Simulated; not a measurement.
# Ga17CoN18 single point

Input file of the program:

```yaml
crystal:
  lattice:
    - [9.69164085, 0.0, 0.0]
    - [-4.84582043, 8.39320718, 0.0]
    - [0.0, 0.0, 5.21733333]
  atoms:
    - { symbol: Co, position: [0.111111111, 0.888888889, 0.0], spin: 5.0 }
    - { symbol: Ga, position: [0.111111111, 0.222222222, 0.0] }
    - { symbol: Ga, position: [0.111111111, 0.555555556, 0.0] }
    - { symbol: Ga, position: [0.444444444, 0.888888889, 0.0] }
    - { symbol: Ga, position: [0.444444444, 0.222222222, 0.0] }
    - { symbol: Ga, position: [0.444444444, 0.555555556, 0.0] }
    - { symbol: Ga, position: [0.777777778, 0.888888889, 0.0] }
    - { symbol: Ga, position: [0.777777778, 0.222222222, 0.0] }
    - { symbol: Ga, position: [0.777777778, 0.555555556, 0.0] }
    - { symbol: Ga, position: [0.222222222, 0.777777778, 0.5] }
    - { symbol: Ga, position: [0.222222222, 0.111111111, 0.5] }
    - { symbol: Ga, position: [0.222222222, 0.444444444, 0.5] }
    - { symbol: Ga, position: [0.555555556, 0.777777778, 0.5] }
    - { symbol: Ga, position: [0.555555556, 0.111111111, 0.5] }
    - { symbol: Ga, position: [0.555555556, 0.444444444, 0.5] }
    - { symbol: Ga, position: [0.888888889, 0.777777778, 0.5] }
    - { symbol: Ga, position: [0.888888889, 0.111111111, 0.5] }
    - { symbol: Ga, position: [0.888888889, 0.444444444, 0.5] }
    - { symbol: "N", position: [0.111111111, 0.888888889, 0.381715509] }
    - { symbol: "N", position: [0.111111111, 0.222222222, 0.379] }
    - { symbol: "N", position: [0.111111111, 0.555555556, 0.379] }
    - { symbol: "N", position: [0.444444444, 0.888888889, 0.379] }
    - { symbol: "N", position: [0.444444444, 0.222222222, 0.379] }
    - { symbol: "N", position: [0.444444444, 0.555555556, 0.379] }
    - { symbol: "N", position: [0.777777778, 0.888888889, 0.379] }
    - { symbol: "N", position: [0.777777778, 0.222222222, 0.379] }
    - { symbol: "N", position: [0.777777778, 0.555555556, 0.379] }
    - { symbol: "N", position: [0.22302167, 0.77697833, 0.878129402] }
    - { symbol: "N", position: [0.22302167, 0.112710006, 0.878129402] }
    - { symbol: "N", position: [0.222222222, 0.444444444, 0.879] }
    - { symbol: "N", position: [0.555555556, 0.777777778, 0.879] }
    - { symbol: "N", position: [0.555555556, 0.111111111, 0.879] }
    - { symbol: "N", position: [0.555555556, 0.444444444, 0.879] }
    - { symbol: "N", position: [0.887289994, 0.77697833, 0.878129402] }
    - { symbol: "N", position: [0.888888889, 0.111111111, 0.879] }
    - { symbol: "N", position: [0.888888889, 0.444444444, 0.879] }
  symmetry: { detect: false, time_reversal: true }
kpoints:
  mp_grid: { grid: [2, 2, 4], shift: [0.0, 0.0, 0.5] }
magnetization:
  spin_polarized: true
scf:
  occupations: { method: fermi_dirac, width: 0.0128 }
  lower_state_search: "off"
  max_iter: 200
hamiltonian:
  pseudopotentials: { kind: paw }
  xc: pbe
  hubbard:
    projectors: all-electron-ortho-atomic
    sites: [{ species: Co, l: d, u_eff: 4.62 }]
basis:
  ecutwfc: 420
  fft_grid_basis: typed
total_charge: 1
output:
  forces: true
  stress: true
  eigenvalues: true
  bader: true
  populations: true
  elf: true
  write_potential: true
  volumetric_format: npy
  dos:
    e_range: [-12, 8]
    de: 0.05
    projected: { site_lists: { Co: [Co], Ga: [Ga], "N": ["N"] } }
    method: { smearing: { sigma: 0.1, scheme: gaussian } }
checkpoint:
  read: saved_state
```

The run starts from an earlier solution of this cell. Magnetic state (reached from a saved solution, and it need not be the lowest): Co1 up.

Parts of the output:

```
SCF iter   1: F=—  Δρ=7.29e-3  dr2=1.77e-2  dr2_m=6.33e-2  M=1.360 μB ∫|m|=3.631 μB
SCF iter   2: F=—  Δρ=5.13e-3  dr2=8.54e-3  dr2_m=3.10e-2  M=1.367 μB ∫|m|=3.632 μB
SCF iter   3: F=—  Δρ=7.39e-4  dr2=2.46e-3  dr2_m=1.56e-4  M=1.329 μB ∫|m|=3.641 μB
SCF iter   4: F=—  Δρ=2.24e-4  dr2=2.40e-4  dr2_m=2.62e-5  M=1.353 μB ∫|m|=3.631 μB
SCF iter   5: F=—  Δρ=6.17e-5  dr2=5.86e-5  dr2_m=2.20e-6  M=1.355 μB ∫|m|=3.632 μB
SCF iter   6: F=—  Δρ=3.62e-5  dr2=1.55e-5  dr2_m=4.48e-7  M=1.353 μB ∫|m|=3.632 μB
SCF iter   7: F=—  Δρ=3.93e-5  dr2=8.98e-6  dr2_m=1.32e-6  M=1.351 μB ∫|m|=3.633 μB
SCF iter   8: F=—  Δρ=2.21e-5  dr2=8.56e-6  dr2_m=2.14e-7  M=1.353 μB ∫|m|=3.633 μB
SCF iter   9: F=—  Δρ=1.19e-5  dr2=1.47e-6  dr2_m=2.02e-7  M=1.351 μB ∫|m|=3.634 μB
SCF iter  10: F=—  Δρ=1.17e-5  dr2=1.44e-6  dr2_m=6.31e-8  M=1.351 μB ∫|m|=3.634 μB
SCF iter  11: F=—  Δρ=4.92e-6  dr2=2.16e-7  dr2_m=2.09e-8  M=1.351 μB ∫|m|=3.634 μB
SCF iter  12: F=—  Δρ=3.64e-6  dr2=1.34e-7  dr2_m=1.58e-8  M=1.351 μB ∫|m|=3.634 μB
SCF iter  13: F=—  Δρ=4.31e-6  dr2=1.86e-7  dr2_m=1.07e-8  M=1.351 μB ∫|m|=3.634 μB
SCF iter  14: F=-76369.8839 eV  Δρ=3.03e-6  dr2=8.04e-8  dr2_m=4.49e-9  M=1.351 μB ∫|m|=3.634 μB
Magnetization: 1.3507 μB (164.1754 up, 162.8246 down)
Absolute magnetization: 3.6342 μB (∫|ρ↑−ρ↓|, with the PAW one-centre terms)
Spin contamination: 1.0693 ħ² per cell (⟨S²⟩ above its minimum at these occupations)
Per-site moments (μB) at R_I (Å): [(2.1353, 0.8181), (-0.0016, 0.8103), (-0.0016, 0.8103), (-0.0016, 0.8103), (-0.0016, 0.8103), (-0.0002, 0.8123), (-0.0016, 0.8103), (-0.0006, 0.8123), (-0.0016, 0.8103), (-0.0015, 0.8104), (-0.0015, 0.8104), (-0.0003, 0.8123), (-0.0003, 0.8123), (-7.292e-5, 0.8123), (-0.0003, 0.8123), (-0.0015, 0.8104), (-7.290e-5, 0.8123), (-7.290e-5, 0.8123), (-0.1239, 0.8104), (-0.0183, 0.8123), (-0.0183, 0.8123), (-0.0183, 0.8123), (-0.0183, 0.8123), (0.0099, 0.8123), (-0.0183, 0.8123), (-0.0053, 0.8123), (-0.0183, 0.8123), (-0.1611, 0.8103), (-0.1611, 0.8103), (-0.0498, 0.8123), (-0.0498, 0.8123), (-0.0130, 0.8123), (-0.0498, 0.8123), (-0.1611, 0.8103), (-0.0130, 0.8123), (-0.0130, 0.8123)]
Free energy (F): -76369.8839 eV
Harris-Foulkes:  -76369.8839 eV  (|F-HF|=7.77e-8)
Internal energy: -76369.8779 eV  (E = F + TS)
E sigma→0 (E₀):  -76369.8809 eV
Entropy (-TS):   -0.0060 eV (-0.168 meV/atom)
Fermi energy:    9.0242 eV
--- Forces (eV/Å), atoms counted from 1 ---
  atom   1  Co     0.0000     0.0000     0.1302
  atom   2  Ga    -0.2312    -0.0588     0.1818
  atom   3  Ga    -0.1665    -0.1708     0.1818
  atom   4  Ga     0.0647     0.2296     0.1818
  atom   5  Ga     0.2312    -0.0588     0.1818
  atom   6  Ga     0.0000     0.0000     0.1635
  atom   7  Ga    -0.0647     0.2296     0.1818
  atom   8  Ga     0.0000     0.0000     0.1141
  atom   9  Ga     0.1665    -0.1708     0.1818
  atom  10  Ga     0.0733    -0.0423    -0.1581
  atom  11  Ga     0.0000     0.0846    -0.1581
  atom  12  Ga     0.0489     0.0282    -0.0159
  atom  13  Ga     0.0000    -0.0564    -0.0159
  atom  14  Ga     0.0418     0.0241     0.0450
  atom  15  Ga    -0.0489     0.0282    -0.0159
  atom  16  Ga    -0.0733    -0.0423    -0.1581
  atom  17  Ga    -0.0418     0.0241     0.0451
  atom  18  Ga     0.0000    -0.0482     0.0450
  atom  19  N      0.0000     0.0000     0.0356
  atom  20  N      0.0342    -0.0161    -0.0592
  atom  21  N      0.0032     0.0377    -0.0592
  atom  22  N     -0.0310    -0.0216    -0.0592
  atom  23  N     -0.0342    -0.0161    -0.0592
  atom  24  N      0.0000     0.0000    -0.0588
  atom  25  N      0.0310    -0.0216    -0.0592
  atom  26  N      0.0000     0.0000    -0.0785
  atom  27  N     -0.0032     0.0377    -0.0592
  atom  28  N     -0.0140     0.0081    -0.0617
  atom  29  N      0.0000    -0.0162    -0.0617
  atom  30  N      0.0710     0.0410    -0.1020
  atom  31  N      0.0000    -0.0819    -0.1020
  atom  32  N     -0.0723    -0.0418    -0.0546
  atom  33  N     -0.0710     0.0410    -0.1020
  atom  34  N      0.0140     0.0081    -0.0617
  atom  35  N      0.0723    -0.0418    -0.0546
  atom  36  N      0.0000     0.0835    -0.0546
--- Stress (GPa, compression-positive) ---
        0.0144       0.0000       0.0000
        0.0000       0.0145       0.0000
        0.0000       0.0000       2.4105
  P = ⅓ Tr σ = 0.8131 GPa (8.131 kbar)
--- Löwdin populations: 36 sites ---
  site symbol       q [e]    m [muB]
     0     Co     15.7593     2.3322
     1     Ga     12.2268     0.0113
     2     Ga     12.2268     0.0113
     3     Ga     12.2268     0.0113
     4     Ga     12.2268     0.0113
     5     Ga     12.2088     0.0047
     6     Ga     12.2268     0.0113
     7     Ga     12.2094     0.0005
     8     Ga     12.2268     0.0113
     9     Ga     12.2434     0.0157
    10     Ga     12.2434     0.0157
    11     Ga     12.2106     0.0018
    12     Ga     12.2106     0.0018
    13     Ga     12.2116     0.0021
    14     Ga     12.2106     0.0018
    15     Ga     12.2434     0.0157
    16     Ga     12.2116     0.0021
    17     Ga     12.2116     0.0021
    18      N      5.7402    -0.1508
    19      N      5.7045    -0.0242
    20      N      5.7045    -0.0242
    21      N      5.7045    -0.0242
    22      N      5.7045    -0.0242
    23      N      5.7089     0.0128
    24      N      5.7045    -0.0242
    25      N      5.7056    -0.0071
    26      N      5.7045    -0.0242
    27      N      5.7233    -0.1989
    28      N      5.7233    -0.1989
    29      N      5.6941    -0.0647
    30      N      5.6941    -0.0647
    31      N      5.7065    -0.0171
    32      N      5.6941    -0.0647
    33      N      5.7233    -0.1989
    34      N      5.7065    -0.0171
    35      N      5.7065    -0.0171
  spilling = 0.0022 (of n_electrons = 327.0000)
```

Absolute energies hang on the potentials; compare differences alone.

Origin: a cell with a point defect, so it need not be a known compound. Caveats: the k mesh is coarse if the cell is a metal; charged cell with a uniform background.

Cost: the run behind this (36 atoms in its input) took 2.1 min of wall time on 4 threads (processor not recorded). The program was a development build.
